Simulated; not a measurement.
Computed with an electronic-structure code, DFT PBE, scalar-relativistic, plane waves, PAW. Settings: cutoff 420 eV, Γ-centred meshes spaced at most about 0.3 Å⁻¹, and about 0.25 Å⁻¹ or finer for metals (2π included), Gaussian smearing. No spin polarisation in the final relaxations.

Temperature and zero-point effects are left out.

Two relaxed structures of MgCdTeS:

A.

```xyz
4
Lattice="3.8588 0.0000 0.0000 0.0000 3.8588 0.0000 0.0000 0.0000 12.0272" Properties=species:S:1:pos:R:3 pbc="T T T"
Mg    1.9294    1.9294    0.0000
Cd    1.9294    1.9294    6.0136
Te    0.0000    0.0000    0.0000
S     0.0000    0.0000    6.0136
```

B.

```xyz
4
Lattice="3.8724 0.0000 0.0000 0.0000 3.8724 0.0000 0.0000 0.0000 12.1135" Properties=species:S:1:pos:R:3 pbc="T T T"
Mg    1.9362    1.9362    6.0568
Cd    1.9362    1.9362    0.0000
Te    0.0000    0.0000    0.0000
S     0.0000    0.0000    6.0568
```

Question: Which placement of the atoms is lower in energy, and by how much?

Answer: B is lower, by 67 meV/atom. The two share one framework of sites and differ in which element sits where. A has space group P4/mmm (No. 123), 44.8 Å³/atom and no gap on its mesh; B has space group P4/mmm (No. 123), 45.4 Å³/atom and no gap. Counting S or Te atoms around Cd and Mg (for each partner element, those within 1.25 times its shortest distance or 1.15 times the sum of covalent radii, where it is the nearest in units of that sum or under 1.3), A and B both have Mg 4, Cd 4. Both come from invented guesses. A third cell relaxed alike, in P3m1, lies 0.43 eV/atom below the lower of the two.

No dispersion correction is applied, so the spacing and binding between layers, chains or molecules are poorly described (P4/mmm at 44.8 Å³/atom, P4/mmm at 45.4 Å³/atom), and this can change margins and order among such cells. Spin–orbit coupling, which can matter for Te, is left out. The zero gap of P4/mmm at 44.8 Å³/atom may come from the functional, which often closes small gaps. Cells relaxed within their symmetry can be saddle points.

Cost: 3 of the runs behind this (PBE cell relaxation; inputs of 4 atoms) took 9.8 to 24 s of wall time each, on one thread of AMD EPYC 9R45 (Zen 5). Launch command: `dft run input.yaml --threads 1 --pin off --max-ram 2560MiB --backend cpu --events-out ev --progress --plain --runs-dir out`. The hosts were shared, so the times are rough. The program was a development build.
